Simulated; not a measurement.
Free-standing sheet of PtSe2 (a trial structure of the 1H type), relaxed with PBE+D3(BJ):

```
CELL_PARAMETERS angstrom
3.58320 0.00000 0.00000
-1.79160 3.10314 0.00000
0.00000 0.00000 32.00000
ATOMIC_POSITIONS crystal
Pt 0.00000 0.00000 0.50000
Se 0.33333 0.66667 0.54665
Se 0.33333 0.66667 0.45335
```

Level of theory: DFT PBE+D3(BJ), scalar-relativistic, plane waves, PAW. Cutoff 420 eV; k points 12×12×1 on the computed 3-atom cell (Γ-centred); Gaussian smearing, width 0.10 eV; no spin polarisation. The sheet is isolated along c (Coulomb cut-off).

```
Band gap on the sampled k points : none (metal or semimetal)
Work function                    : 4.71 eV
```

(1) What does PBE+D3(BJ) with spin-orbit coupling give at the same atoms (12×12×1 mesh, 420 eV)?

Results:

(1) Band gap on the sampled k points none (metal or semimetal); work function 4.67 eV.

Cost: 2 runs of about 7.2 core-minutes in all, on Intel Xeon Platinum 8259CL (Skylake/Cascade Lake) (shared hosts).